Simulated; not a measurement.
**CdS (CsCl type): a single-point run**

Aim: a sound single-point run of CdS (CsCl type). The structure is shown as the input types it.

Computed with an electronic-structure code (DFT, PBE, all-electron LAPW, scalar-relativistic, unless a step's input says otherwise).

### 1 The starting structure

The structure is cubic, space group Pm-3m (No. 221). Conventional cell: a = 3.410 Å, b = 3.410 Å, c = 3.410 Å, α = 90.00°, β = 90.00°, γ = 90.00°. Around Cd (site symmetry m-3m) lie 8 S at 2.95 Å. S (site symmetry m-3m) is surrounded by 8 Cd at 2.95 Å.

Coordinates:

```
Cd S
1.0
     3.41020    0.00000    0.00000
     0.00000    3.41020    0.00000
     0.00000    0.00000    3.41020
Cd S
1 1
Cartesian
  0.0000 0.0000 0.0000
  1.7051 1.7051 1.7051
```

### 2 The run

The input, input.yaml:

```yaml
crystal:
  lattice:
    - [3.4101975912, 0.0, 0.0]
    - [0.0, 3.4101975912, 0.0]
    - [0.0, 0.0, 3.4101975912]
  atoms:
    - { symbol: Cd, position: [0.0, 0.0, 0.0] }
    - { symbol: S, position: [0.5, 0.5, 0.5] }
kpoints:
  mp_grid: { grid: [14, 14, 14] }
  band_path:
    path:
      - [0.0, 0.0, 0.0]
      - [0.0, 0.5, 0.0]
      - [0.5, 0.5, 0.0]
      - [0.0, 0.0, 0.0]
      - [0.5, 0.5, 0.5]
      - [0.0, 0.5, 0.0]
      - [0.5, 0.5, 0.5]
      - [0.5, 0.5, 0.0]
    npoints: 14
scf:
  max_iter: 60
hamiltonian:
  xc: pbe
  pseudopotentials: { kind: all_electron, lapw: { basis_error: 0.001 } }
output:
  forces: true
  stress: true
  eigenvalues: true
  populations: true
```

Launch:

```console
> dft run input.yaml --threads 1 --pin off --max-ram 2048MiB --backend cpu --events-out ev --progress --plain --runs-dir out
```

Log:

```text
Error: YAML parse error: `scf.occupations.method` is required: fixed only where the cell keeps a band gap throughout the run, explicit beside scf.occupations.values (under evaluate: without them), else a smearing such as fermi_dirac (scf.occupations.width is optional; its entry in the input reference gives the default)
```

Run time: 0.03 s. Hardware: 1 thread of Arm Neoverse V1, shared host; peak memory 0.023 GiB.

### 3 Diagnosis

The run ended at the input check. Its message: «`scf.occupations.method` is required: fixed only where the cell keeps a band gap throughout the run, explicit beside scf.occupations.values (under evaluate: without them) ...»

In the input, scf.occupations.method is missing; scf.occupations.width is missing. The input leaves out something that has no default.

Fix: set scf.occupations.method to fermi_dirac and scf.occupations.width to 0.05.

### 4 The mended run

Besides the cure, the input differs in scf.max_iter, output requests.

Edit input.yaml of step 2 so:

```diff
@@ -22,3 +22,3 @@
 scf:
-  max_iter: 60
+  occupations: { method: fermi_dirac, width: 0.05 }
 hamiltonian:
@@ -31 +31,2 @@
   populations: true
+  dos: { projected: true, de: 0.2, e_range: [-14, 8] }
```

Launch:

```console
> dft run input.yaml --threads 1 --pin off --max-ram 2048MiB --backend cpu --events-out ev --progress --plain --runs-dir out
```

The main lines of its log:

```text
[...]
Basis set: ecut = 176.92661955004226 eV, 203 PW (Γ), exchange–correlation at level 2
[...]
k-points: 120 of 2744
[...]
SCF iter   1: F=—  HF=-163098.981152 eV  |F-HF|=—  |Δ(HF+E_count)|=         —  Δρ=4.53e-2  dr2=1.81e0  ethr=5.32e-3  ⟨swp⟩=2.0  Hψ=16838  notcnv=0
preconditioner: auto → Resta (q_TF=auto, 2.659 Å⁻¹)  ε∞=5.5  [insulator: Δε(μ)=0.456 eV  Ē_g=11.810 eV  σ=0.050 eV  W_gap=0.94  n_scr=18 (ndim 8)  ℏωp=25.0 eV  f_vac=0.000  D(μ)=0.01/eV (n_scr^D=0)  ε∞_Penn≈5.5]
[...]
SCF iter   2: F=—  HF=-163098.185582 eV  |F-HF|=—  |Δ(HF+E_count)|=   7.96e-1  Δρ=1.31e-2  dr2=1.60e-1  ethr=4.71e-4  ⟨swp⟩=2.0  Hψ=13095  notcnv=0
[...]
SCF iter   8: F=—  HF=-163098.148250 eV  |F-HF|=—  |Δ(HF+E_count)|=   5.40e-6  Δρ=4.42e-5  dr2=1.22e-6  ethr=4.94e-8  ⟨swp⟩=2.0  Hψ=7438  notcnv=0
SCF iter   9: F=-163098.148249 eV  HF=-163098.148249 eV  |F-HF|=1.69e-9  |Δ(HF+E_count)|=   2.82e-7  Δρ=9.71e-6  dr2=2.44e-8  ethr=3.58e-9  ⟨swp⟩=2.0  Hψ=7438  notcnv=0
[...]
SCF converged after 9 iterations
Free energy (F): -163098.148249 eV
[...]
E sigma→0 (E₀):  -163098.142970 eV
[...]
Fermi energy:    11.838051 eV
[...]
  P = ⅓ Tr σ = 0.0052 GPa (0.052 kbar)
[...]
```

It took 24 s on 1 thread of Arm Neoverse V1, shared host; peak memory 0.39 GiB.

### 5 Results

```
       quantity                      value
      first try                    refused
          cause   required setting missing
     second try    converged, 9 SCF cycles
   total energy            -163098.1482 eV
       pressure                   0.01 GPa
gap on the mesh  none (metal on this mesh)
  largest force                 0.000 eV/Å
```

In words: The second try converges in 9 SCF cycles.
